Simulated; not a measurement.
The cell of HoMoN2 is invented: species swapped into a database cell of NaNbSe2 (P6_3/mmc, No. 194), with Ho on the Na sites, Mo on the Nb sites and N on the Se sites. The dimensions are guesses.

```cif
data_structure
_symmetry_space_group_name_H-M 'P6_3/mmc'
_symmetry_Int_Tables_number 194
_cell_length_a 3.1420
_cell_length_b 3.1420
_cell_length_c 13.0180
_cell_angle_alpha 90.000
_cell_angle_beta 90.000
_cell_angle_gamma 120.000
_cell_volume 111.30
loop_
_atom_site_label
_atom_site_type_symbol
_atom_site_symmetry_multiplicity
_atom_site_Wyckoff_symbol
_atom_site_fract_x
_atom_site_fract_y
_atom_site_fract_z
_atom_site_occupancy
Ho1 Ho 2 a 0.00000 0.00000 0.00000 1
Mo1 Mo 2 b 0.00000 0.00000 0.25000 1
N1 N 4 f 0.33333 0.66667 0.13883 1
```

Computed with an electronic-structure code, DFT PBE, scalar-relativistic, plane waves, PAW, and for the lanthanide a 4f-in-core norm-conserving potential. Cutoff 690 eV, Gaussian smearing, Γ-centred meshes. Cell and atoms relax first on a coarse mesh, the cell is then made exact in the group found at 0.06 to 0.08 Å, and last on a converged mesh; the steps can't lower the symmetry of their start. Collinear spin, starting moments Mo 1.0 (×2) μB.

A guess keeps its type if space group and coordination stay and the shape of the cell changes little (axis ratios within about 15 %, angles within 6°); the volume may change.

Question: Does this structure survive the relaxation?

Answer: It keeps its type. The symmetry stays P6_3/mmc (No. 194). The volume per atom shrinks by 15.6 %, from 13.9 to 11.7 Å³. The shortest distance goes from 2.32 Å (Mo–N) to 2.15 Å (Mo–N). The ratio c/a of the conventional cell changes by a factor of 0.98. Counting neighbours within 15 % of an atom's shortest distance, the start has Ho 6, Mo 6, N 6 and the end Ho 6, Mo 6, N 6.

The last run used collinear spin, a 12×12×4 mesh (in the run's order of axes) for its 8-atom cell and Gaussian smearing of 0.10 eV. A structure relaxed within its symmetry needn't be a true minimum. Another cell of the same search, in P4/mmm, lies 241 meV/atom lower, so this cell isn't the stable form at this level.

The lanthanide is trivalent by construction, without f bands, f moments or other valences.

Timing: 3 of the runs behind this (PBE cell relaxation; inputs of 4 to 8 atoms) needed 51 s to 5.2 min of wall time each, on one thread of Arm Neoverse V2. Launch command: `dft run input.yaml --threads 1 --pin off --max-ram 2816MiB --backend cpu --events-out ev --progress --plain --runs-dir out`. The hosts were shared, so the times are rough. The program was a development build.
